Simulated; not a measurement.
**Energy ranking of Y3Ti structures**

Level of theory: DFT PBE, scalar-relativistic, plane waves, PAW. Settings: cutoff 420 eV, Γ-centred meshes spaced at most about 0.3 Å⁻¹, and about 0.25 Å⁻¹ or finer for metals (2π included), Gaussian smearing. Spin is collinear in cells that carry moments; the others ran without spin or lost their moments.

The zero of energy is the elements' standard structures at the same level; no fitted shifts are applied.

Temperature and zero-point effects are left out. Larger cells and other orderings weren't all tried, so the list isn't exhaustive. For metals, differences of a few meV/atom aren't resolved. Another magnetic order may lie lower.

Invented guesses were relaxed alike, and ends that match in structure, energy and magnetic state were merged. ΔE counts from the first row. Coordination counts all near atoms (those within 1.25 times the shortest distance at each site; a plus sign parts nearer from farther groups). The ends were matched against large subsets of the Crystallography Open Database and the Materials Project, so a missing match doesn't prove that a structure is unreported.

```json
{"#": "1", "reached from": "Cu3Au (L1_2) type (Pm-3m)", "type and space group": "Cu3Au (L1_2), Pm-3m (No. 221)", "atoms": "4", "Å³/atom": "28.0", "coordination": "Y 12, Ti 12", "ΔE (meV/atom)": "0", "gap on mesh (eV)": "0.00", "moments": "none", "in databases": "no match"}
{"#": "2", "reached from": "TiAl3 (D0_22) type (I4/mmm)", "type and space group": "TiAl3 (D0_22), I4/mmm (No. 139)", "atoms": "4", "Å³/atom": "28.0", "coordination": "Y 12, Ti 12", "ΔE (meV/atom)": "4", "gap on mesh (eV)": "0.00", "moments": "none", "in databases": "no match"}
{"#": "3", "reached from": "Na3Ge type (Fm-3m)", "type and space group": "BiF3 (D0_3), Fm-3m (No. 225)", "atoms": "4", "Å³/atom": "28.8", "coordination": "Y 8+6, Ti 8+6", "ΔE (meV/atom)": "46", "gap on mesh (eV)": "0.00", "moments": "parallel, 1.8 μB", "in databases": "no match"}
{"#": "4", "reached from": "A15 type (Pm-3n)", "type and space group": "A15, Pm-3n (No. 223)", "atoms": "8", "Å³/atom": "29.2", "coordination": "Y 2+12, Ti 12", "ΔE (meV/atom)": "220", "gap on mesh (eV)": "0.00", "moments": "none", "in databases": "no match"}
```

The first two are tied within the noise. The first: Space group Pm-3m (No. 221), cubic, a = 4.818 Å. Around Y lie 4 Ti at 3.41 Å and 8 Y at 3.41 Å; around Ti lie 12 Y at 3.41 Å. Its energy over the elements is +0.22 eV/atom. A positive value: parting into the elements would lower its energy. An observed structure of this formula, if there is one, may be missing.

```
Y Ti
1.0
     4.81836    0.00000    0.00000
     0.00000    4.81836    0.00000
     0.00000    0.00000    4.81836
Y Ti
3 1
Direct
  0.00000 0.50000 0.50000
  0.50000 0.00000 0.50000
  0.50000 0.50000 0.00000
  0.00000 0.00000 0.00000
```

The second: Space group I4/mmm (No. 139), tetragonal, a = 4.837 Å, c = 9.566 Å. Y on a site of symmetry 4/mmm has 8 Y at 3.40 Å and 4 Ti at 3.42 Å; Y on a site of symmetry -4m2 has 4 Ti at 3.40 Å and 8 Y at 3.40–3.42 Å; around Ti lie 12 Y at 3.40–3.42 Å. Counting all near atoms, the first and the second both have Y 12, Ti 12. Cells relaxed within their symmetry can be saddle points.

```
Y Ti
1.0
    -2.41845    2.41845    4.78311
     2.41845   -2.41845    4.78311
     2.41845    2.41845   -4.78311
Y Ti
3 1
Direct
  0.50000 0.50000 0.00000
  0.25000 0.75000 0.50000
  0.75000 0.25000 0.50000
  0.00000 0.00000 0.00000
```
